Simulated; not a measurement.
CaZn$_{2}$As$_{2}$: reading a single point

```
Zn As Ca
1.0
     2.09515    3.62891    0.00000
    -2.09515    3.62891    0.00000
     0.00000    0.00000    7.09383
Zn As Ca
2 2 1
Direct
  0.33330 0.33340 0.63180
  0.66670 0.66660 0.36820
  0.33330 0.33340 0.26060
  0.66670 0.66660 0.73940
  0.00000 0.00000 0.00000
```

The numbers come from plane-wave PAW DFT: PBEsol, no spin polarisation, 420 eV, 7×7×4 Γ-centred k points, cold occupations (width 0.0546 eV). Nothing was relaxed.

Task: What is the formation energy?

Result: -0.64 eV an atom against the elements' usual phases (free molecules for gases, crystals otherwise, with no correction for O₂ or N₂), so it is bound against them; other compounds may still compete. Relaxing would lower it.

Task: What do density and ELF say about some of the short contacts?

Result: Zn–As at 2.54 Å: least valence density 0.36 e/Å³ and ELF 0.36 there. Ca–As at 3.04 Å: least valence density 0.14 e/Å³ and ELF 0.12 there, a closed-shell (ionic or weak) contact. Ca–Zn at 3.56 Å: least valence density 0.07 e/Å³ and ELF 0.05 there. These are pseudo-fields; inside the PAW spheres they differ from the all-electron ones.

Task: Are the atoms at rest?

Result: Nearly at rest: the largest force is 0.042 eV/Å.

Task: How is the charge shared?

Result: Bader charges in e: Ca +1.38, Zn +0.46, As -1.16. In the mean Ca gives up most and As takes most.

Task: What does the stress say?

Result: The pressure is -3.5 GPa (compression positive), so with the atoms held at these fractions the cell would first shrink.

Task: Metal or insulator? Give the gap.

Result: The gap is 0.33 eV, direct at the points sampled. A semilocal functional usually gives too small a gap.

Origin: a known structure type with other elements, at an estimated volume, so it need not be a known compound.

Timing: the run behind this (5 atoms in its input) took 52 s of wall time on one thread (processor not recorded). The command was `dft run input.yaml --threads 1 --pin off --max-ram 2560MiB --backend cpu --events-out ev --progress --plain --runs-dir out`. The program was a development build.
